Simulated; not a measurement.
## In started on a Si site next to H started midway between two neighbours in α-quartz SiO2, 73 atoms, charge −1

All numbers come from an electronic-structure code (PAW, plane waves, no spin–orbit coupling) at the single k point (¼, ¼, ¼) without its symmetry partners. The atoms were relaxed with PBEsol in a fixed cell; other functionals are single points on those atoms unless said otherwise. The valence top and gap of the host come from its small cell on a dense mesh, with the band extrema sought between the mesh points, lined up by the mean potential, PBEsol gap 5.72 eV, HSE06 gap 7.67 eV. The charge correction uses an assumed dielectric constant of 4.5.

Cell: a = 9.902 Å, b = 9.902 Å, c = 10.886 Å, α = 90.00°, β = 90.00°, γ = 120.00°.

Nearest atoms after relaxation, from the placed atom (for vacancies from the middle of the vacant sites): O at 2.06 Å, O at 2.07 Å, O at 2.09 Å, O at 2.35 Å, H at 2.86 Å, Si at 2.98 Å, O at 3.20 Å, Si at 3.21 Å.

Chemical potentials μ are those of reference phases of the elements at zero temperature by the same functional (the usual solids, diamond for C, grey Sn, and the molecules H2, N2, O2, F2, Cl2, Br2 and S8).

```csv
functional,E(defect) − E(host) − Σ nμ + q·E_VBM (eV),monopole (eV),alignment (eV),formation energy at E_F = VBM (eV),moment (μB),"wall time, shared host"
PBEsol,9.86,0.47,-0.16,10.17,1.0,19 s on NVIDIA GB200 (relaxation)
HSE06,11.68,0.47,-0.16,11.99,1.0,24 s on NVIDIA GB200
```

HSE06 one-electron levels near the gap (the ten most localised at most), from the host's valence top, not corrected for the charge's images:

| level (eV) | spin | filling | atoms sharing it | element of the atom with most weight |
| --- | --- | --- | --- | --- |
| 0.51 | down | 1.00 | 6.0 | O |
| 0.52 | up | 1.00 | 5.8 | O |
| 0.81 | up | 1.00 | 4.2 | O |
| 0.91 | up | 1.00 | 3.4 | O |
| 0.95 | down | 1.00 | 3.5 | O |
| 0.97 | up | 1.00 | 3.3 | O |
| 0.98 | down | 1.00 | 5.2 | O |
| 1.05 | down | 1.00 | 2.8 | O |
| 5.19 | up | 1.00 | 4.3 | In |
| 7.13 | down | 0.00 | 5.5 | In |

All elements are taken at their own reference at once; growth conditions shift these energies, within the limits that competing phases set.

One k point and a cell of this size can leave errors of several tenths of an eV in such numbers.

The extra electron appears to sit on the indium centre rather than in an oxygen hole. The moment is 1.0 μB, and HSE06 places a filled spin-up level with most weight on In at 5.19 eV, in the upper part of the gap, with an empty spin-down In level at 7.13 eV. Trivalent In on a Si site lacks one electron, which hydrogen can supply by forming a hydroxyl group. A further electron must then enter an antibonding state, probably of In 5s and O 2p character, making the centre formally resemble In(II). The filled O-dominated levels just above the valence top suggest lone pairs raised by the negative charge and weakened bonding. Indium is also too large for the silicon site, and the contact at 2.35 Å is weak, as expected if that oxygen carries the proton. The formation energy falls as the Fermi level rises, but stays positive up to the conduction edge with both functionals. Without the neutral complex, neither its electron-trapping level nor the stability range of this charge state follows.
